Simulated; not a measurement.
**Relaxing MgTe in the rocksalt type**

First guess:

```yaml
crystal:
  lattice:
    - [0.00000, 2.87532, 2.87532]
    - [2.87532, 0.00000, 2.87532]
    - [2.87532, 2.87532, 0.00000]
  atoms:
    - { symbol: Mg, position: [0.00000, 0.00000, 0.00000] }
    - { symbol: Te, position: [0.50000, 0.50000, 0.50000] }
```

The calculation used DFT, PBE, PAW with the program's default frozen-core files, scalar-relativistic.

Cell and atoms relax within the symmetry of the start on a 11×11×11 k mesh with 0.08 eV Fermi–Dirac smearing.

The start is built from a prototype, known or not as a phase of this compound; the cutoff is 420 eV.

No spin–orbit coupling, which matters for the heavy atoms here.

(1) What is the pressure of the first guess?

(2) What does it relax to?

(3) How much energy does the relaxation release?

Answers

(1) 6.76 GPa.

(2) a = 5.976 Å, b = 5.976 Å, c = 5.976 Å, α = 90.00°, β = 90.00°, γ = 90.00° (conventional cell), 26.67 Å³ per atom:
Space group Fm-3m (No. 225). a = 5.976 Å, b = 5.976 Å, c = 5.976 Å, α = 90.00°, β = 90.00°, γ = 90.00°
```
atom  site  symmetry       x       y       z
  Mg    4a      m-3m  0.0000  0.0000  0.0000
  Te    4b      m-3m  0.5000  0.0000  0.0000
```

(3) 55 meV/atom.

Time and hardware: the run behind this (2 atoms in its input) took 6.5 s of wall time on one thread (processor not recorded). The program was a development build.
